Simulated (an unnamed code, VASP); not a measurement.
# One calculation of ZrSi, two programs

```
Zr Si
1.0
     0.00000    2.95338    2.95338
     2.95338    0.00000    2.95338
     2.95338    2.95338    0.00000
Zr Si
1 1
Direct
  0.00000 0.00000 0.00000
  0.25000 0.25000 0.25000
```

The cell comes from a database or a generator and needn't be the stable form of this composition.

Alike in both runs: task single point; functional LDA; k mesh 6 × 6 × 6; occupations gaussian, width 0.05 eV; no spin polarisation.

```csv
,VASP,unnamed code
version,VASP 6.6.1,unnamed code
potentials or method,"VASP PAW LDA potentials, release 64 (Zr_sv, Si)","scalar-relativistic, plane waves, PAW"
plane-wave cutoff (eV),520,420
valence electrons in the cell,16,16
```

|  | VASP | unnamed code | unnamed code less VASP |
| --- | --- | --- | --- |
| gap on the k mesh at the Fermi level (eV) | none | none | - |
| pressure (GPa) | 1.6 | 1.5 | -0.10 |

A gap of «none» marks a metal or a gap that the smearing closes.

Run times:

|  | VASP | unnamed code |
| --- | --- | --- |
| wall time | not given | 2.1 s |
| run on | 1 core | 1 thread |
| processor | Intel Xeon Platinum 8259CL (Skylake/Cascade Lake) | not recorded |
| launch command | `mpirun -np 1 vasp_std > vasp.out` | `dft run input.yaml --threads 1 --pin off --max-ram 1228MiB --backend cpu --events-out ev --progress --plain --runs-dir out` |

Each run was timed once on a shared host, so it is rough. A time includes anything else that the run computed. The unnamed code was a development build. These times show the scale of the cost.
